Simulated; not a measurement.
# Zr started on a Si site next to Zr started on a Si site in β-Si3N4, 42 atoms, charge 0 (first site at 0.232, 0.406, 0.417 in fractions of the cell)

All numbers come from an electronic-structure code (PAW, plane waves, no spin–orbit coupling) at the single k point (¼, ¼, ¼) without its symmetry partners. The atoms were relaxed with PBEsol in a fixed cell; other functionals are single points on those atoms unless said otherwise. The valence top and gap of the host come from its small cell on a dense mesh, with the band extrema sought between the mesh points, lined up by the mean potential, PBEsol gap 4.19 eV, HSE06 gap 5.76 eV.

Cell: a = 7.625 Å, b = 7.625 Å, c = 8.731 Å, α = 90.00°, β = 90.00°, γ = 120.00°.

Nearest atoms after relaxation, from the placed atom (for vacancies from the middle of the vacant sites): N at 1.91 Å, N at 1.94 Å, N at 1.98 Å, N at 1.99 Å, N at 2.83 Å, Si at 2.84 Å, Si at 2.97 Å, Zr at 3.08 Å.

Chemical potentials μ are those of reference phases of the elements at zero temperature by the same functional (the usual solids, diamond for C, grey Sn, and the molecules H2, N2, O2, F2, Cl2, Br2 and S8).

| functional | E(defect) − E(host) − Σ nμ + q·E_VBM (eV) | monopole (eV) | alignment (eV) | formation energy at E_F = VBM (eV) | moment (μB) | wall time, shared host |
| --- | --- | --- | --- | --- | --- | --- |
| PBEsol | 3.49 | 0.00 | 0.00 | 3.49 | 0 (no spin) | 9.2 s on NVIDIA H100 (relaxation) |

(1) Estimate the formation energy and moment that HSE06 gives on these atoms.

HSE06 one-electron levels near the gap (the ten most localised at most), from the host's valence top:

```tsv
level (eV)	spin	filling	atoms sharing it	element of the atom with most weight
-0.19	both	2.00	12.5	N
-0.01	both	2.00	7.4	N
0.04	both	2.00	16.1	spread
5.29	both	0.00	7.5	Zr
5.73	both	0.00	9.3	Zr
```

All elements are taken at their own reference at once; growth conditions shift these energies, within the limits that competing phases set.

The runs had no spin; a d shell or close levels can favour a state with a moment.

One k point and a cell of this size can leave errors of several tenths of an eV in such numbers.

Results:

(1) 3.22 eV at E_F = VBM, moment 0 (no spin).
